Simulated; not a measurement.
All numbers below come from DFT PBE, scalar-relativistic, plane waves, PAW. Several structures of Zr2OF2 from a search were relaxed, and the powder pattern of one of them was computed from 10° to 70° in 2θ (λ = 1.5406 Å).

Cu Kα1 powder pattern (kinematic, no thermal factors).
```
2θ (°)  relative intensity
 19.12                  33
 28.84                  22
 33.48                   3
 34.88                 100
 38.79                   5
 38.83                  77
 44.76                  48
 52.15                  32
 59.75                   8
 59.85                  26
 60.69                  23
 60.76                   9
 63.44                   7
 67.77                  14
```

Question: Which structure gives it?
1.

```
Zr O F
1.0
     3.08837    0.00000    0.00000
    -1.54418    2.67461    0.00000
     0.00000    0.00000    9.27822
Zr O F
2 1 2
Direct
  0.33333 0.66667 0.16170
  0.66667 0.33333 0.83830
  0.00000 0.00000 0.00000
  0.00000 0.00000 0.68798
  0.00000 0.00000 0.31202
```

2.

```
Zr O F
1.0
     3.47545    0.00000    0.00000
    -1.73772    3.00982    0.00000
     0.00000    0.00000    7.57610
Zr O F
2 1 2
Direct
  0.00000 0.00000 0.17502
  0.33333 0.66667 0.50733
  0.33333 0.66667 0.22921
  0.66667 0.33333 0.01822
  0.00000 0.00000 0.68023
```

3.

```
Zr O F
1.0
     3.95058    0.00000    0.00000
     0.00000    3.32805    0.00000
    -1.16926    0.00000    5.46881
Zr O F
2 1 2
Direct
  0.78659 0.00000 0.17633
  0.10639 0.50000 0.80117
  0.25779 0.00000 0.04832
  0.17048 0.00000 0.54449
  0.68615 0.50000 0.43874
```

Answer: 1. Its strongest line, at 2θ = 34.88°, has d = λ/(2 sin θ) = 2.570 Å and is the (1 0 1) reflection of the conventional P-3m1 cell with a = 3.088 Å, c = 9.278 Å. The others have their strongest lines at 31.4° (Pm); 32.0° (P3m1). In energy it lies 119 meV/atom above the lowest of those shown.

These are computed cells and needn't be stable.

Timing: 3 of the runs behind this (PBE cell relaxation; inputs of 5 atoms) took 92 s to 2.9 min of wall time each, on one thread of Intel Xeon Platinum 8259CL (Skylake/Cascade Lake). Launch command: `dft run input.yaml --threads 1 --pin off --max-ram 2560MiB --backend cpu --events-out ev --progress --plain --runs-dir out`. The hosts were shared, and the program was a development build.
